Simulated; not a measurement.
**Energy ranking of HfWS₄ structures**

Method: DFT PBE, scalar-relativistic, plane waves, PAW. All cells share a 420 eV cutoff and Γ-centred k meshes spaced at most about 0.3 Å⁻¹ (about 0.25 or finer for metals, 2π included). No spin polarisation.

Energies over the elements count from the elements' standard structures at the same level, with no fitted energy shifts.

All energies are static (0 K, no zero-point motion). Larger cells and other orderings weren't all tried, so the list isn't exhaustive. Weakly bound directions are ill-defined at this level, which has no dispersion term (P-3m1), and this can change margins and order among such cells. Spin–orbit coupling, which can matter for Hf and W, is left out. The reference form of S is held partly by dispersion forces, which this level lacks.

Invented guesses were relaxed alike, and ends that match in structure were merged. ΔE counts from the first row. Coordination counts S atoms around Hf and W (those within 1.25 times the shortest such distance or 1.15 times the sum of covalent radii, 1.27 where that leaves under three; the shortest distance is added where it exceeds 1.18 times the sum of covalent radii). The ends were matched against large subsets of the Crystallography Open Database and the Materials Project, so a missing match doesn't prove that a structure is unreported.

| # | reached from | type and space group | atoms | Å³/atom | coordination | ΔE (meV/atom) | gap on mesh (eV) | in databases |
| --- | --- | --- | --- | --- | --- | --- | --- | --- |
| 1 | ZrTaTe4 type (P-3m1) | P-3m1 (No. 164) | 6 | 23.2 | Hf 6, W 6 | 0 | 0.00 | no match |
| 2 | random cell | P-43m (No. 215) | 6 | 25.4 | Hf 4, W 4 | 531 | 0.00 | no match |
| 3 | NbVB4 type (P6/mmm) | P6/mmm (No. 191) | 6 | 15.8 | Hf 12, W 12 | 1425 | 0.00 | no match |
| 4 | PrCu4Pd type (P-6m2) | P-6m2 (No. 187) | 6 | 18.8 | Hf 15 from 3.6 Å, W 6 | 1460 | 0.00 | no match |
| 5 | TbCdNi4 type (F-43m) | F-43m (No. 216) | 6 | 15.9 | Hf 12, W 12 | 2012 | 0.00 | no match |

The lowest: Space group P-3m1 (No. 164), trigonal, a = 3.465 Å, c = 13.401 Å. Hf has 6 S at 2.52 Å; W has 6 S at 2.46 Å; S on its first site is surrounded by 3 W at 2.46 Å; around S on its second site lie 3 Hf at 2.52 Å. Its energy over the elements is −0.98 eV/atom. A negative formation energy is needed for stability but isn't enough: competing phases decide. An observed structure of this formula, if there is one, may be missing.

```
Hf W S
1.0
     3.46459    0.00000    0.00000
    -1.73230    3.00042    0.00000
     0.00000    0.00000   13.40138
Hf W S
1 1 4
Direct
  0.00000 0.00000 0.50000
  0.00000 0.00000 0.00000
  0.33333 0.66667 0.89258
  0.33333 0.66667 0.38586
  0.66667 0.33333 0.61414
  0.66667 0.33333 0.10742
```

The second: Space group P-43m (No. 215), cubic, a = 5.344 Å. Hf is surrounded by 4 S at 2.39 Å; W is surrounded by 4 S at 2.24 Å; S is surrounded by 1 W at 2.24 Å and 1 Hf at 2.39 Å. Counting S atoms around Hf and W, the first has Hf 6, W 6 and the second has Hf 4, W 4. Cells relaxed within their symmetry can be saddle points.

```xyz
6
Lattice="5.3442 0.0000 0.0000 0.0000 5.3442 0.0000 0.0000 0.0000 5.3442" Properties=species:S:1:pos:R:3 pbc="T T T"
Hf    0.0000    0.0000    0.0000
W     2.6721    2.6721    2.6721
S     3.9630    3.9630    3.9630
S     1.3812    1.3812    3.9630
S     1.3812    3.9630    1.3812
S     3.9630    1.3812    1.3812
```

Some types were kept out of the candidates beforehand, so the set may lack a known form.
